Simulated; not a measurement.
## CeSb in the PbO-type structure

Level of theory: DFT, PBE+U (U_eff = 5 eV on Ce 4f), scalar-relativistic, collinear spin; plane waves to 420 eV with PAW datasets, Γ-centred 6×6×8 mesh, 0.05 eV Gaussian smearing; PAW files: the program's generated set soft_2.

```xyz
4
Lattice="5.8888 0.0000 0.0000 0.0000 5.8888 0.0000 0.0000 0.0000 3.5157" Properties=species:S:1:pos:R:3 pbc="T T T"
Ce    2.9444    0.0000    1.4070
Ce    0.0000    2.9444    2.1086
Sb    0.0000    0.0000    0.0000
Sb    2.9444    2.9444    0.0000
```

This is a trial structure: such lanthanide and actinide compounds mostly take the rock-salt structure.

Magnetic state: ferromagnetic, site spin moments Ce 1.02 μB.

Path: Γ–X–M–Γ–Z–R–A–Z | X–R | M–A, with Γ = (0.000, 0.000, 0.000), X = (0.000, 0.500, 0.000), M = (0.500, 0.500, 0.000), Z = (0.000, 0.000, 0.500), R = (0.000, 0.500, 0.500), A = (0.500, 0.500, 0.500) in reciprocal vectors of the calculation's cell.

Levels between -4 and 4 eV from the Fermi level at the path's named points:
```tsv
point	spin	below E_F (eV)	above E_F (eV)
Γ	up	-2.89 -2.86 -2.54 -2.54 -1.22 -1.07 -0.82 -0.52 -0.52	1.42 1.85 2.28 2.28 2.32 2.32 2.51 2.56 2.56 2.64 2.66 2.76 2.76 2.97 3.25 3.25 3.45 3.45 3.48 3.67 3.74 3.75
Γ	down	-2.50 -2.50 -1.11 -0.88 -0.72 -0.49 -0.49	1.44 1.99 2.76 2.76 2.83 2.84 2.84 2.91 2.91 2.95 3.02 3.11 3.11 3.44 3.56 3.56 3.63 3.70 3.77 3.77 3.82 3.84 3.93
X	up	-3.25 -3.25 -2.88 -2.88 -2.28 -2.28 -0.56 -0.56	1.38 1.38 1.77 1.77 2.28 2.28 2.30 2.30 2.47 2.47 2.63 2.63 2.71 2.71 2.87 2.87 3.60 3.60 3.69 3.69
X	down	-3.22 -3.22 -2.22 -2.22 -0.47 -0.47	1.48 1.48 2.01 2.01 2.61 2.61 2.81 2.81 2.94 2.94 3.01 3.01 3.14 3.14 3.19 3.19 3.72 3.72 3.88 3.88
M	up	-2.88 -2.88 -2.00 -2.00 -0.47 -0.47	0.95 0.95 2.06 2.06 2.43 2.43 2.49 2.49 2.51 2.51 2.65 2.65 2.71 2.71 3.18 3.18 3.26 3.26
M	down	-2.02 -2.02 -0.37 -0.37	1.06 1.06 2.49 2.49 2.80 2.80 2.91 2.91 3.00 3.00 3.01 3.01 3.02 3.02 3.49 3.49 3.56 3.56 3.92 3.92
Z	up	-3.56 -3.56 -3.11 -2.94 -1.49 -1.49	0.40 2.24 2.25 2.31 2.31 2.40 2.40 2.58 2.69 2.69 2.73 2.86 2.86 3.03 3.21 3.44 3.44
Z	down	-3.48 -3.48 -1.39 -1.39	0.61 2.62 2.83 2.84 2.85 2.85 2.88 2.92 2.92 2.97 2.97 2.99 3.20 3.20 3.27 3.60 3.60 3.88
R	up	-3.83 -3.83 -3.24 -3.24 -2.53 -2.53 -1.14 -1.14	1.11 1.11 1.40 1.40 1.52 1.52 2.26 2.26 2.37 2.37 2.49 2.49 2.80 2.80 2.88 2.88 2.92 2.92
R	down	-3.82 -3.82 -2.71 -2.71 -1.12 -1.12	1.20 1.20 1.60 1.60 1.71 1.71 2.84 2.84 2.91 2.91 2.99 2.99 3.17 3.17 3.22 3.22 3.23 3.23 3.69 3.69
A	up	-3.27 -3.27 -3.18 -3.18 -1.77 -1.77 -0.23 -0.23 -0.11 -0.11	0.73 0.73 1.43 1.43 1.83 1.83 2.26 2.26 2.45 2.45 2.49 2.49 2.80 2.80 2.88 2.88 3.40 3.40
A	down	-3.24 -3.24 -2.01 -2.01 -0.12 -0.12 -0.11 -0.11	0.96 0.96 1.65 1.65 1.89 1.89 2.85 2.85 2.92 2.92 3.06 3.06 3.19 3.19 3.20 3.20 3.64 3.64 3.85 3.85
```

(1) By these bands, is it a metal or an insulator, and if it has a gap, where are the band edges on this path?

Answer:

(1) A metal: bands cross the Fermi level.

Formal charges Ce³⁺, Sb³⁻ leave Ce³⁺ with an open 4f¹ shell. The run still finds no gap: within 0.1 eV of the Fermi level the projected states are 51 % Ce 5d, 39 % Sb 5p. Apart from the f shell, rare-earth antimonides and bismuthides of this kind are mostly semimetals, since the Ce 5d band overlaps the anion's p band.

Open d and f shells can converge to several self-consistent states; this is the one that the run reached. For elements this heavy, spin–orbit coupling would shift levels and gaps; it isn't included here. Site moments are of spin, integrated over atomic spheres. Only parallel moments were tried, so the real magnetic order may be another.

A lower state of the open shells can't be excluded, and forces and pressures are less sure for it.

The run behind this (4 atoms in its input, 3 SCF iterations) took 1.7 min of wall time on 2 threads of Arm Neoverse V2, with a peak memory of 1.5 GiB. Command: `dft run input.yaml --threads 2 --pin off --max-ram 2662MiB --backend cpu --events-out ev --progress --plain --runs-dir out`. The host was shared with other jobs. The program was a development build.
